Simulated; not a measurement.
All numbers below come from an electronic-structure code, DFT PBE, scalar-relativistic, plane waves, PAW. Cutoff 420 eV, Γ-centred meshes of about 0.25 Å⁻¹ or finer for metals and 0.3 Å⁻¹ for insulators (2π included), Gaussian smearing. No spin polarisation.

These relaxed cells of Al2InN3 both derive from the wurtzite structure, more or less distorted, and differ in how Al and In are arranged on its sites.

Cell 1.

```cif
data_structure
_symmetry_space_group_name_H-M 'Cmc2_1'
_symmetry_Int_Tables_number 36
_cell_length_a 9.8341
_cell_length_b 5.6555
_cell_length_c 5.2498
_cell_angle_alpha 90.000
_cell_angle_beta 90.000
_cell_angle_gamma 90.000
_cell_volume 291.98
loop_
_atom_site_label
_atom_site_type_symbol
_atom_site_symmetry_multiplicity
_atom_site_Wyckoff_symbol
_atom_site_fract_x
_atom_site_fract_y
_atom_site_fract_z
_atom_site_occupancy
Al1 Al 8 b 0.82835 0.66323 0.50043 1
In1 In 4 a 0.00000 0.17793 0.49572 1
N1 N 8 b 0.68514 0.85151 0.36438 1
N2 N 4 a 0.00000 0.79835 0.41466 1
```

Cell 2.

```cif
data_structure
_symmetry_space_group_name_H-M 'P6_3mc'
_symmetry_Int_Tables_number 186
_cell_length_a 3.2651
_cell_length_b 3.2651
_cell_length_c 16.0524
_cell_angle_alpha 90.000
_cell_angle_beta 90.000
_cell_angle_gamma 120.000
_cell_volume 148.20
loop_
_atom_site_label
_atom_site_type_symbol
_atom_site_symmetry_multiplicity
_atom_site_Wyckoff_symbol
_atom_site_fract_x
_atom_site_fract_y
_atom_site_fract_z
_atom_site_occupancy
Al1 Al 2 b 0.66667 0.33333 0.50660 1
Al2 Al 2 b 0.66667 0.33333 0.16025 1
In1 In 2 b 0.33333 0.66667 0.33415 1
N1 N 2 b 0.66667 0.33333 0.62483 1
N2 N 2 b 0.66667 0.33333 0.27741 1
N3 N 2 b 0.33333 0.66667 0.47176 1
```

Problem. Which ordering is lower in energy, and by how much?

Solution. Cell 1 (Cmc2_1) is lower; cell 2 (P6_3mc) lies 99 meV/atom higher. Cell 1, 12.2 Å³/atom, gap 2.16 eV on its mesh: around Al lie 4 N at 1.90–1.92 Å; around In lie 4 N at 2.18–2.20 Å; around N on a site of symmetry 1 lie 3 Al at 1.90–1.92 Å and 1 In at 2.18 Å; N on a site of symmetry m has 2 Al at 1.91 Å and 2 In at 2.19–2.20 Å. Cell 2, 12.4 Å³/atom, gap 1.23 eV on its mesh: Al on its first site has 4 N at 1.90–1.97 Å; Al on its second site is surrounded by 4 N at 1.88–1.97 Å; around In lie 4 N at 2.09–2.21 Å; N on its first site is surrounded by 4 Al at 1.90–1.97 Å; 2 more sites not described.

Kohn–Sham gaps at this level usually fall short of measured ones. With atoms moved at random, cell 1 came back. Cell 2 had no clear such test and can be a saddle point. Other orderings may lie lower.

Time and hardware: of two of the runs behind this (PBE cell relaxation; inputs of 12 atoms), the shorter took 2.9 min of wall time and the longer 3 min, on one thread of Intel Xeon at 2.5 GHz (Skylake/Cascade Lake). Launch command: `dft run input.yaml --threads 1 --pin off --max-ram 2560MiB --backend cpu --events-out ev --progress --plain --runs-dir out`. The hosts were shared with other jobs. The program was a development build.
